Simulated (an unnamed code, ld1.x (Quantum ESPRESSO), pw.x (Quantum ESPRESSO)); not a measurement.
# Equation-of-state test of one ultrasoft potential (calcium)

* Element: Ca (Z = 20)
* Generator: ld1.x (Quantum ESPRESSO) 7.5
* Type: ultrasoft
* Functional: PBE
* Relativity: scalar-relativistic
* Frozen core: [Ne]
* Valence charge: 10
* Reference configuration: 3s2 3p6 3d0 4s2 4p0
* Partial waves: 3s (bound): rcut 1.55, rcutus 1.70 bohr; 4s (bound): rcut 1.55, rcutus 1.70 bohr; 3p (bound): rcut 1.75, rcutus 1.95 bohr; 4p (bound, empty): rcut 1.75, rcutus 1.95 bohr; 3d (bound, empty): rcut 3.55, rcutus 3.90 bohr; 3d channel at 0.5 Ry: rcut 3.55, rcutus 3.90 bohr
* Local potential: all-electron potential smoothed inside 3.65 bohr (lloc = -2)
* Core correction: a·sin(br)/r model core inside 1.70 bohr
* Augmentation charge: PSQ, inside the norm-conserving radii

Crystal test: fcc Ca in pw.x 7.5, no spin, 10³ k-points, Fermi–Dirac smearing 0.01 Ry, cutoffs 45/360 Ry. The reference is all-electron LAPW (unnamed code) with the same functional, mesh and smearing; V0 and B0 come from Birch–Murnaghan fits to the pressures at five volumes. Errors are pseudo minus all-electron; Δ is the rms difference of the E(V) curves that follow from these fits, minima aligned, over ±6 % about the mean V0. Mesh and smearing are coarse, so the numbers serve the comparison and aren't converged zero-temperature values; the lattice is a test structure that the element need not adopt.

| V (Å³/atom) | P all-electron (GPa) | P pseudo (GPa) |
| --- | --- | --- |
| 40.158 | 0.97 | 2.29 |
| 41.215 | 0.45 | 1.64 |
| 42.272 | -0.01 | 1.05 |
| 43.329 | -0.42 | 0.53 |
| 44.386 | -0.79 | 0.07 |

All-electron: a0 = 5.529 Å (V0 = 42.26 Å³/atom), B0 = 17.4 GPa.

Pseudopotential: mean pressure error (GPa): +1.07. The pressure does not cross zero within the volumes sampled, so no fit is given. The largest radius (3.90 bohr) exceeds half the bond length (3.69 bohr), so the spheres overlap, which is one possible source of error among others. This is a poor potential for the solid. Atomic configuration tests: test run stopped at test 4 of 7 (negative rho), 1 before it not solved.

At the middle volume, how do free energy and pressure move when the wave cutoff is lowered (ecutrho held at 360 Ry)?

| cutoff (Ry) | shift of F (meV/atom) | shift of P (GPa) |
| --- | --- | --- |
| 20 | +296.4 | -3.20 |
| 27 | +67.5 | -0.80 |
| 36 | +4.8 | -0.14 |

The run at the middle volume (47 k-points, 7 iterations) took about 11 s on one core of a shared host (Neoverse-V1, 32 threads, 247 GiB, load 30).
